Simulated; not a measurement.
GaAs built on the wurtzite prototype, relaxed with r2SCAN in a plane-wave code. Space group P6_3mc (No. 186), hexagonal; conventional cell a = 3.994 Å, c = 6.585 Å, 22.75 Å³ an atom. Around Ga lie 4 As at 2.45–2.46 Å; around As lie 4 Ga at 2.45–2.46 Å.

The axes x, y and z are those of this cell:
```xyz
4
Lattice="3.9944 0.0000 0.0000 -1.9972 3.4592 0.0000 0.0000 0.0000 6.5846" Properties=species:S:1:pos:R:3 pbc="T T T"
Ga    0.0000    2.3062    0.0039
Ga    1.9972    1.1531    3.2962
As    0.0000    2.3062    2.4653
As    1.9972    1.1531    5.7576
```

Unstrained: With PBE the gap is 0.467 eV and direct, at Γ. r2SCAN gives a direct gap of 0.967 eV at Γ. HSE06 gives a direct gap of 1.354 eV at Γ. Meshes: PBE 12×12×4, r2SCAN 12×12×4, HSE06 6×6×4. Strains are changes of length per length, and xy shears are angles. After each strain the atoms were relaxed again with r2SCAN within the symmetry that the strain leaves, so tilts or polar shifts that break it weren't tested; points keep the names that they have in the unstrained zone. Values at 0 K without nuclear motion; spin polarisation is off, and the phase may be a hypothetical one.

Q: Estimate what xy shear, engineering strain (angle) -2.5 % does to the gap.

A: PBE: the gap goes from 0.467 to 0.384 eV (-0.083 eV); with r2SCAN the top three valence levels at Γ, grouped 2+1 from the top over 191 meV, become 1+1+1 over 271 meV. r2SCAN: the gap goes from 0.967 to 0.879 eV (-0.088 eV). HSE06: the gap goes from 1.354 to 1.266 eV (-0.088 eV). The r2SCAN energy rises by 2.1 meV an atom.

Q: Estimate what isotropic +2.5 % on every length does to the gap.

A: PBE: gap 0.47 before, 0 after (eV); it has closed; with r2SCAN the top three valence levels at Γ, grouped 2+1 from the top over 191 meV, become 2+1 over 161 meV. r2SCAN: the gap goes from 0.967 to 0.390 eV (-0.577 eV). HSE06: the gap goes from 1.354 to 0.740 eV (-0.614 eV). The r2SCAN energy rises by 26.3 meV an atom.

Q: Apply uniaxial -0.5 % along z, other directions held. How far does the gap move, against the unstrained cell?

A: PBE: the gap goes from 0.467 to 0.523 eV (+0.056 eV); with r2SCAN the top three valence levels at Γ, grouped 2+1 from the top over 191 meV, become 2+1 over 154 meV. r2SCAN: the gap goes from 0.967 to 1.029 eV (+0.062 eV). HSE06: the gap goes from 1.354 to 1.398 eV (+0.044 eV). The r2SCAN energy rises by 0.3 meV an atom.

Q: Estimate what uniaxial +2.5 % along x, other directions held does to the gap.

A: PBE: the gap goes from 0.467 to 0.252 eV (-0.215 eV); with r2SCAN the top three valence levels at Γ, grouped 2+1 from the top over 191 meV, become 1+1+1 over 166 meV. r2SCAN: the gap goes from 0.967 to 0.737 eV (-0.230 eV). HSE06: the gap goes from 1.354 to 1.113 eV (-0.241 eV). The r2SCAN energy rises by 6.0 meV an atom.

The runs are scalar-relativistic, without spin-orbit coupling.

The meshes of the hybrids are coarse, so their gaps aren't converged to the digits shown.

The splittings at Γ are without spin-orbit coupling, which regroups them where it is of like size or larger.

Wall times with 4 atoms in the input: PBE single point (5 runs), 4.7 to 19 s each; r2SCAN single point (5 runs), 12 to 47 s each; HSE06 single point (5 runs), 1.7 to 2.9 min each. They ran on 4 threads of Arm Neoverse V1. Launch command: `dft run input.yaml --threads 4 --pin off --max-ram 4608MiB --backend cpu --events-out ev --progress --plain --runs-dir out`. The times give a sense of scale, and aren't a controlled comparison. The hosts were shared with other jobs. The program was a development build.
